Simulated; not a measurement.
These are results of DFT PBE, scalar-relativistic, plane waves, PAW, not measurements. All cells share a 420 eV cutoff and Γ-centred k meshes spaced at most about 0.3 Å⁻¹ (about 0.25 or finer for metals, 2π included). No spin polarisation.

Each guess is relaxed in cell and atoms at zero pressure, on a coarse mesh first where it starts far from rest and then on a converged one. The steps can't lower the symmetry of the start, but it can rise. Energies are static (0 K, no zero-point motion).

Two unrelaxed guesses for Si₂GeC₃:

Guess 1.

Space group P-3m1 (No. 164). a = 3.374 Å, b = 3.374 Å, c = 8.344 Å, α = 90.00°, β = 90.00°, γ = 120.00°
```
atom  site  symmetry       x       y       z
  Si    2d       3m. 0.3333  0.6667  0.6790
  Ge    1a      -3m. 0.0000  0.0000  0.0000
   C    2d       3m. 0.3333  0.6667  0.1430
   C    1b      -3m. 0.0000  0.0000  0.5000
```

Guess 2.

Space group P6/mmm (No. 191). a = 4.172 Å, b = 4.172 Å, c = 6.570 Å, α = 90.00°, β = 90.00°, γ = 120.00°
```
atom  site  symmetry       x       y       z
  Si    2d      -6m2  0.3333  0.6667  0.5000
  Ge    1a     6/mmm  0.0000  0.0000  0.0000
   C    2e       6mm  0.0000  0.0000  0.7877
   C    1b     6/mmm  0.0000  0.0000  0.5000
```

**Question.** Do they relax into the same structure? If not, which is lower?

**Answer.** No. Guess 1 ends lower, by 0.92 eV/atom. Guess 1: P-3m1 at 13.7 Å³/atom → P-3m1 at 9.1 Å³/atom; Guess 2: P6/mmm at 16.5 Å³/atom → P6/mmm at 18.7 Å³/atom. Counting C atoms around Ge and Si (those within 1.25 times the shortest such distance or 1.15 times the sum of covalent radii; a plus sign parts nearer from farther groups; the shortest distance is added where it is long for a bond), the end of guess 1 has Si 6, Ge 6 and the end of guess 2 has Si 3+6 from 2.7 Å, Ge 2. The end of guess 2 holds C–C units of three or more atoms (shortest 1.30 Å); in the end of guess 1 the shortest C–C distance is 2.87 Å. End of guess 1. Conventional cell: a = 2.949 Å, c = 7.243 Å. Si has 6 C at 2.04–2.07 Å; Ge is surrounded by 6 C at 2.15 Å; C on a site of symmetry 3m is surrounded by 3 Si at 2.04 Å and 3 Ge at 2.15 Å; 1 more site not described. End of guess 2. Conventional cell: a = 4.618 Å, c = 6.059 Å. Around Si lie 3 C at 2.67 Å, 3 Si at 2.67 Å and 6 C at 2.97 Å; around Ge lie 2 C at 1.73 Å; C on a site of symmetry 6mm is surrounded by 1 C at 1.30 Å, 1 Ge at 1.73 Å, 1 C at 2.60 Å and 6 Si at 2.97 Å; 1 more site not described.

Ends held by symmetry can be saddle points. Neither end is the lowest form computed: that has Si and Ge ordered on wurtzite sites, space group Cmc2_1 (No. 36) and lies 0.81 eV/atom below the better end. Even the lowest of the cells shown lies +0.82 eV/atom against the elements. Weakly bound directions are ill-defined at this level, which has no dispersion term (P6/mmm), and this can change margins and order among such cells. Some candidate types were left out of the draw beforehand, so a known form may be missing.
